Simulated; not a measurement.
# Dielectric response of BN (10-10) films, part 2 of 3

How well do thin wurtzite BN (10-10) films screen a perpendicular field?

Plane-wave DFT, PBEsol, built-in PAW.

So far. Step 8 (Relaxing in the field, 12 atoms, field -0.05 V/Å): The dipole is -0.0195 e·Å, and the gap on the mesh 3.576 eV. Step 9 (Response with the atoms relaxed, 12 atoms, units 3): The induced dipole is that of a conductor 6.55 Å thick.

## (10) Relaxing the film, 16 atoms, units 4

This step: plane-wave DFT, PBEsol, built-in PAW.

System of this step: BN (10-10), 4 units. The cell holds 16 atoms: 8 B and 8 N. Cell: a = 2.550 Å, b = 4.220 Å, c = 25.361 Å, α = 90.0°, β = 90.0°, γ = 90.0°. It derives from BN (wurtzite BN). Vacuum lies along c.

The next thickness, treated alike, so that differences show the interior and the faces cancel.

input.yaml reads:

```yaml
crystal:
  lattice:
    - [2.55, 0.0, 0.0]
    - [0.0, 4.22, 0.0]
    - [0.0, 0.0, 25.3612159322]
  atoms:
    - { symbol: B, position: [0.0, 0.0, 0.3548725749] }
    - { symbol: "N", position: [0.0, 0.375, 0.3548725749] }
    - { symbol: B, position: [0.5, 0.5, 0.3838980599] }
    - { symbol: "N", position: [0.5, 0.875, 0.3838980599] }
    - { symbol: B, position: [0.5, 0.0, 0.44194903] }
    - { symbol: "N", position: [0.5, 0.375, 0.44194903] }
    - { symbol: B, position: [0.0, 0.5, 0.470974515] }
    - { symbol: "N", position: [0.0, 0.875, 0.470974515] }
    - { symbol: B, position: [0.0, 0.0, 0.529025485] }
    - { symbol: "N", position: [0.0, 0.375, 0.529025485] }
    - { symbol: B, position: [0.5, 0.5, 0.55805097] }
    - { symbol: "N", position: [0.5, 0.875, 0.55805097] }
    - { symbol: B, position: [0.5, 0.0, 0.6161019401] }
    - { symbol: "N", position: [0.5, 0.375, 0.6161019401] }
    - { symbol: B, position: [0.0, 0.5, 0.6451274251] }
    - { symbol: "N", position: [0.0, 0.875, 0.6451274251] }
kpoints:
  mp_grid: { grid: [10, 6, 1] }
hamiltonian:
  xc: pbesol
scf:
  occupations: { method: fixed }
  convergence: { dr2_threshold: 1.0e-09 }
efield:
  axis: 3
  dipole_correction: true
  ramp_position: 0.97
  ramp_width: 0.06
relax:
  f_tol: 0.003
  max_steps: 100
output:
  write_potential: true
  write_density: true
  volumetric_format: npy
```

The run is started by

```sh
$ dft run input.yaml --threads 4 --pin off --max-ram 6144MiB --backend cpu --events-out ev --progress --plain --runs-dir out
```

The job ended after 30 s (4 threads of Intel Xeon 6975P-C (Granite Rapids), shared host; peak memory 0.8 GiB; 1.9 min of CPU time).

Relaxation path:

```
step  energy less that of the first step (eV)  largest force component (eV/Å)
   1                                   0.0000                          4.4070
   2                                  -1.9667                          2.6766
   3                                  -2.4934                          0.9685
   4                                  -2.6356                          0.3301
   5                                  -2.6498                          0.1658
   6                                  -2.6518                          0.0302
   7                                  -2.6519                          0.0071
   8                                  -2.6519                          0.0011
```

The run keeps the 2 symmetry operations that it works with, so distortions that break them were not tested.

The atoms that moved most (Å):

| atom | dx | dy | dz | length |
| --- | --- | --- | --- | --- |
| B15 | 0.000 | 0.125 | -0.245 | 0.275 |
| B1 | 0.000 | 0.125 | 0.245 | 0.275 |
| N2 | 0.000 | -0.076 | 0.082 | 0.112 |
| N16 | 0.000 | -0.076 | -0.082 | 0.112 |
| B13 | 0.000 | -0.027 | 0.087 | 0.091 |
| B3 | 0.000 | -0.027 | -0.087 | 0.091 |
| N4 | 0.000 | -0.031 | -0.079 | 0.085 |
| N14 | 0.000 | -0.031 | 0.079 | 0.085 |

Final coordinates:

```cif
data_structure
_symmetry_space_group_name_H-M 'P 1'
_symmetry_Int_Tables_number 1
_cell_length_a 2.5500
_cell_length_b 4.2200
_cell_length_c 25.3612
_cell_angle_alpha 90.000
_cell_angle_beta 90.000
_cell_angle_gamma 90.000
_cell_volume 272.91
loop_
_atom_site_label
_atom_site_type_symbol
_atom_site_fract_x
_atom_site_fract_y
_atom_site_fract_z
_atom_site_occupancy
B1 B 0.00000 0.02953 0.36454 1
N2 N 0.00000 0.35703 0.35812 1
B3 B 0.50000 0.49363 0.38045 1
N4 N 0.50000 0.86773 0.38077 1
B5 B 0.50000 0.00456 0.44310 1
N6 N 0.50000 0.37428 0.44292 1
B7 B 0.00000 0.49904 0.47070 1
N8 N 0.00000 0.87421 0.47030 1
B9 B 0.00000 0.99904 0.52930 1
N10 N 0.00000 0.37421 0.52970 1
B11 B 0.50000 0.50456 0.55690 1
N12 N 0.50000 0.87428 0.55708 1
B13 B 0.50000 0.99363 0.61955 1
N14 N 0.50000 0.36773 0.61923 1
B15 B 0.00000 0.52953 0.63546 1
N16 N 0.00000 0.85703 0.64188 1
```

The relaxation took 8 steps and lowered the energy by 2.7 eV; the largest force on the free atoms ends at 0.0011 eV/Å.

The gap is 3.71 eV, with the valence edge 6.40 eV and the conduction edge 2.69 eV under the upper vacuum level.

## (11) The relaxed film, single point, 16 atoms, units 4

input.yaml reads:

```yaml
crystal:
  lattice:
    - [2.55, 0.0, 0.0]
    - [0.0, 4.22, 0.0]
    - [0.0, 0.0, 25.3612159322]
  atoms:
    - { symbol: B, position: [0.0, 0.0295332741, 0.3645374978] }
    - { symbol: "N", position: [0.0, 0.3570302255, 0.3581236162] }
    - { symbol: B, position: [0.5, 0.4936259011, 0.3804497112] }
    - { symbol: "N", position: [0.5, 0.8677289202, 0.3807733956] }
    - { symbol: B, position: [0.5, 0.0045550819, 0.4430955162] }
    - { symbol: "N", position: [0.5, 0.3742819257, 0.4429243696] }
    - { symbol: B, position: [0.0, 0.4990356061, 0.470702683] }
    - { symbol: "N", position: [0.0, 0.8742090514, 0.470300496] }
    - { symbol: B, position: [0.0, -0.0009643924, 0.5292973172] }
    - { symbol: "N", position: [0.0, 0.3742090525, 0.5296995037] }
    - { symbol: B, position: [0.5, 0.504555084, 0.556904484] }
    - { symbol: "N", position: [0.5, 0.8742819279, 0.5570756303] }
    - { symbol: B, position: [0.5, -0.006374094, 0.6195502891] }
    - { symbol: "N", position: [0.5, 0.3677289252, 0.6192266039] }
    - { symbol: B, position: [0.0, 0.5295332798, 0.6354625022] }
    - { symbol: "N", position: [0.0, 0.8570302314, 0.641876384] }
kpoints:
  mp_grid: { grid: [10, 6, 1] }
hamiltonian:
  xc: pbesol
scf:
  occupations: { method: fixed }
  convergence: { dr2_threshold: 1.0e-09 }
efield:
  axis: 3
  dipole_correction: true
  ramp_position: 0.97
  ramp_width: 0.06
output:
  eigenvalues: true
  write_potential: true
  write_density: true
  volumetric_format: npy
  elf: true
```

Wall time 6.7 s (4 threads); peak memory 0.83 GiB.

The gap is 3.71 eV, with the valence edge 6.40 eV and the conduction edge 2.69 eV under the upper vacuum level.

## (12) Atoms held, 16 atoms, units 4, field 0.1 V/Å

input.yaml, as its differences from that of step 11:

```diff
@@ -28,3 +28,3 @@
   occupations: { method: fixed }
-  convergence: { dr2_threshold: 1.0e-09 }
+  convergence: { dr2_threshold: 1.0e-10 }
 efield:
@@ -34,4 +34,4 @@
   ramp_width: 0.06
+  amplitude: 0.1
 output:
-  eigenvalues: true
   write_potential: true
@@ -39,2 +39 @@
   volumetric_format: npy
-  elf: true
```

The job ended after 7.8 s (4 threads; peak memory 0.81 GiB).

The dipole is 0.0454 e·Å, and the gap on the mesh 3.638 eV.

## (13) Atoms held, 16 atoms, units 4, field -0.1 V/Å

input.yaml, as its differences from that of step 12:

```diff
@@ -34,3 +34,3 @@
   ramp_width: 0.06
-  amplitude: 0.1
+  amplitude: -0.1
 output:
```

Wall time 7.8 s (4 threads); peak memory 0.81 GiB; 30 s of CPU time.

The dipole is -0.0454 e·Å, and the gap on the mesh 3.638 eV.

## (14) Response with the atoms held, 16 atoms, units 4

This step: plane-wave DFT, PBEsol, built-in PAW; response to a field along the normal, atoms held.

Local field over the applied field, running mean. From the potentials at -0.1 and 0.1 V/Å; running mean over 2.208 Å, taken twice. Local field over applied field against z:

| z (Å) | local field over applied field |
| --- | --- |
| 4.5 | 0.999 |
| 5.0 | 0.996 |
| 5.5 | 0.990 |
| 6.0 | 0.972 |
| 6.5 | 0.930 |
| 7.0 | 0.854 |
| 7.5 | 0.739 |
| 8.0 | 0.595 |
| 8.5 | 0.446 |
| 9.0 | 0.322 |
| 9.5 | 0.239 |
| 10.0 | 0.197 |
| 10.5 | 0.186 |
| 11.0 | 0.190 |
| 11.5 | 0.195 |
| 12.0 | 0.199 |
| 12.5 | 0.201 |
| 13.0 | 0.201 |
| 13.5 | 0.198 |
| 14.0 | 0.193 |
| 14.5 | 0.188 |
| 15.0 | 0.187 |
| 15.5 | 0.205 |
| 16.0 | 0.258 |
| 16.5 | 0.353 |
| 17.0 | 0.486 |
| 17.5 | 0.636 |
| 18.0 | 0.774 |
| 18.5 | 0.879 |
| 19.0 | 0.945 |
| 19.5 | 0.978 |
| 20.0 | 0.992 |
| 20.5 | 0.997 |
| 21.0 | 0.999 |

The induced dipole is that of a conductor 7.64 Å thick.

## (15) Relaxation, 24 atoms, units 6

This step: plane-wave DFT, PBEsol, built-in PAW.

System of this step: BN (10-10), 6 units. The cell holds 24 atoms: 12 B and 12 N. Cell: a = 2.550 Å, b = 4.220 Å, c = 29.778 Å, α = 90.0°, β = 90.0°, γ = 90.0°. It derives from BN (wurtzite BN). Vacuum lies along c.

input.yaml reads:

```yaml
crystal:
  lattice:
    - [2.55, 0.0, 0.0]
    - [0.0, 4.22, 0.0]
    - [0.0, 0.0, 29.7779454915]
  atoms:
    - { symbol: B, position: [0.0, 0.0, 0.3022371037] }
    - { symbol: "N", position: [0.0, 0.375, 0.3022371037] }
    - { symbol: B, position: [0.5, 0.5, 0.3269574658] }
    - { symbol: "N", position: [0.5, 0.875, 0.3269574658] }
    - { symbol: B, position: [0.5, 0.0, 0.3763981898] }
    - { symbol: "N", position: [0.5, 0.375, 0.3763981898] }
    - { symbol: B, position: [0.0, 0.5, 0.4011185519] }
    - { symbol: "N", position: [0.0, 0.875, 0.4011185519] }
    - { symbol: B, position: [0.0, 0.0, 0.4505592759] }
    - { symbol: "N", position: [0.0, 0.375, 0.4505592759] }
    - { symbol: B, position: [0.5, 0.5, 0.475279638] }
    - { symbol: "N", position: [0.5, 0.875, 0.475279638] }
    - { symbol: B, position: [0.5, 0.0, 0.524720362] }
    - { symbol: "N", position: [0.5, 0.375, 0.524720362] }
    - { symbol: B, position: [0.0, 0.5, 0.5494407241] }
    - { symbol: "N", position: [0.0, 0.875, 0.5494407241] }
    - { symbol: B, position: [0.0, 0.0, 0.5988814481] }
    - { symbol: "N", position: [0.0, 0.375, 0.5988814481] }
    - { symbol: B, position: [0.5, 0.5, 0.6236018102] }
    - { symbol: "N", position: [0.5, 0.875, 0.6236018102] }
    - { symbol: B, position: [0.5, 0.0, 0.6730425342] }
    - { symbol: "N", position: [0.5, 0.375, 0.6730425342] }
    - { symbol: B, position: [0.0, 0.5, 0.6977628963] }
    - { symbol: "N", position: [0.0, 0.875, 0.6977628963] }
kpoints:
  mp_grid: { grid: [10, 6, 1] }
hamiltonian:
  xc: pbesol
scf:
  occupations: { method: fixed }
  convergence: { dr2_threshold: 1.0e-09 }
efield:
  axis: 3
  dipole_correction: true
  ramp_position: 0.97
  ramp_width: 0.06
relax:
  f_tol: 0.003
  max_steps: 100
output:
  write_potential: true
  write_density: true
  volumetric_format: npy
```

It took 55 s on 4 threads; peak memory 1.1 GiB.

Step by step:

```csv
step,energy less that of the first step (eV),largest force component (eV/Å)
1,0.0000,4.4136
2,-1.9587,2.6743
3,-2.4459,1.0451
4,-2.6309,0.2082
5,-2.6401,0.1220
6,-2.6409,0.0104
7,-2.6409,0.0054
8,-2.6409,0.0009
```

The run keeps the 2 symmetry operations that it works with, so distortions that break them were not tested.

The atoms that moved most (Å):

```csv
atom,dx,dy,dz,length
B23,0.000,0.125,-0.256,0.285
B1,0.000,0.125,0.256,0.285
N2,0.000,-0.076,0.091,0.119
N24,0.000,-0.076,-0.091,0.119
B21,0.000,-0.028,0.076,0.081
B3,0.000,-0.028,-0.076,0.081
N4,0.000,-0.031,-0.065,0.072
N22,0.000,-0.031,0.065,0.072
```

The relaxed structure:

```xyz
24
Lattice="2.5500 0.0000 0.0000 0.0000 4.2200 0.0000 0.0000 0.0000 29.7779" Properties=species:S:1:pos:R:3
B     0.0000    0.1248    9.2558
N     0.0000    1.5062    9.0909
B     1.2750    2.0815    9.6604
N     1.2750    3.6618    9.6709
B     1.2750    0.0206   11.2465
N     1.2750    1.5803   11.2384
B     0.0000    2.1025   11.9500
N     0.0000    3.6896   11.9426
B     0.0000    0.0046   13.4239
N     0.0000    1.5816   13.4308
B     1.2750    2.1100   14.1573
N     1.2750    3.6914   14.1491
B     1.2750    0.0000   15.6207
N     1.2750    1.5814   15.6289
B     0.0000    2.1146   16.3540
N     0.0000    3.6916   16.3472
B     0.0000   -0.0075   17.8280
N     0.0000    1.5796   17.8354
B     1.2750    2.1306   18.5314
N     1.2750    3.6903   18.5395
B     1.2750   -0.0285   20.1175
N     1.2750    1.5518   20.1071
B     0.0000    2.2348   20.5222
N     0.0000    3.6162   20.6870
```

Running mean over 2.208 Å of the planar mean; the ramp of the sawtooth is left out. The electron's electrostatic potential energy less the highest filled level by z:

z (Å), electron's electrostatic potential energy less the highest filled level (eV) and a bar from the least value:
```
      3.5       6.50 ##############################
      4.0       6.50 ##############################
      4.5       6.50 ##############################
      5.0       6.50 ##############################
      5.5       6.50 ##############################
      6.0       6.49 ##############################
      6.5       6.46 ##############################
      7.0       6.32 ##############################
      7.5       5.54 ############################
      8.0       2.44 ######################
      8.5      -3.00 ############
      9.0      -7.08 #####
      9.5      -8.54 ##
     10.0      -9.45 
     10.5      -9.28 #
     11.0      -8.70 ##
     11.5      -8.92 #
     12.0      -9.08 #
     12.5      -9.13 #
     13.0      -9.04 #
     13.5      -9.01 #
     14.0      -9.03 #
     14.5      -9.08 #
     15.0      -9.09 #
     15.5      -9.06 #
     16.0      -9.01 #
     16.5      -9.02 #
     17.0      -9.08 #
     17.5      -9.13 #
     18.0      -9.01 #
     18.5      -8.81 #
     19.0      -8.84 #
     19.5      -9.56 
     20.0      -9.08 #
     20.5      -8.09 ###
     21.0      -5.66 #######
     21.5      -0.49 #################
     22.0       4.21 ##########################
     22.5       6.05 #############################
     23.0       6.41 ##############################
     23.5       6.48 ##############################
     24.0       6.50 ##############################
     24.5       6.50 ##############################
     25.0       6.50 ##############################
     25.5       6.50 ##############################
     26.0       6.50 ##############################
     26.5       6.50 ##############################
```

The relaxation took 8 steps and lowered the energy by 2.6 eV; the largest force on the free atoms ends at 8.6e-4 eV/Å.

The gap is 3.79 eV, with the valence edge 6.50 eV and the conduction edge 2.71 eV under the upper vacuum level.

## (16) Side by side

Times are for 4 threads of Intel Xeon 6975P-C (Granite Rapids), shared host. The runs compared:

| no. | units | gap by band count (eV) | ionisation energy, upper face (eV) | electron affinity, upper face (eV) | time | memory (GiB) |
| --- | --- | --- | --- | --- | --- | --- |
| 1 | 3 | 3.586 | 6.186 | 2.600 | 18 s | 0.66 |
| 2 | 4 | 3.713 | 6.399 | 2.686 | 30 s | 0.80 |
| 3 | 6 | 3.790 | 6.502 | 2.713 | 55 s | 1.1 |

The valence density, planar mean (3) oscillates, so the rows of the table below give means over windows of 1 Å about each position, cut where the curve ends. Its maxima inside the range that stand out by 2 % of the span (Å: e/Å³): 9.4: 1.10, 11.6: 1.01, 13.7: 1.10. Its minima: 10.4: 0.328, 12.7: 0.328.

The runs together. The valence density, planar mean by z; means over each step:

| z (Å) | 3 (e/Å³) | 4 (e/Å³) | 6 (e/Å³) |
| --- | --- | --- | --- |
| 5 | 7.9e-6 | 8.1e-6 | 8.0e-6 |
| 6 | 1.5e-4 | 1.6e-4 | 1.5e-4 |
| 7 | 0.00334 | 0.00336 | 0.00327 |
| 8 | 0.0878 | 0.0869 | 0.0845 |
| 9 | 0.788 | 0.769 | 0.760 |
| 10 | 0.625 | 0.642 | 0.651 |
| 11 | 0.650 | 0.648 | 0.642 |
| 12 | 0.747 | 0.750 | 0.754 |
| 13 | 0.527 | 0.557 | 0.557 |
| 14 | 0.885 | 0.834 | 0.829 |
| 15 | 0.141 | 0.467 | 0.499 |
| 16 | 0.00543 | 0.936 | 0.864 |
| 17 | 2.4e-4 | 0.245 | 0.493 |
| 18 | 1.2e-5 | 0.0106 | 0.844 |
| 19 | 0 | 4.7e-4 | 0.525 |
| 20 | 0 | 2.4e-5 | 0.804 |
| 21 | 0 | 1.4e-6 | 0.571 |
| 22 | 0 | 0 | 0.0412 |
| 23 | 0 | 0 | 0.00271 |

[end of part 2 of 3]

[Logs are printed without paths, hosts, clocks, repeated set-up lines and the standing remarks that a program may print on its own settings, such as how far it seeks lower states.]

[Hosts, paths, dates, database ids (printed as entryN), source tags and the programs' standing remarks are cut or masked in the printed files.]

[Maps of the electrostatic potential energy from the program leave out the sawtooth potential of an applied field or a dipole correction, so their vacuum need not be flat; planar profiles and work functions include it.]
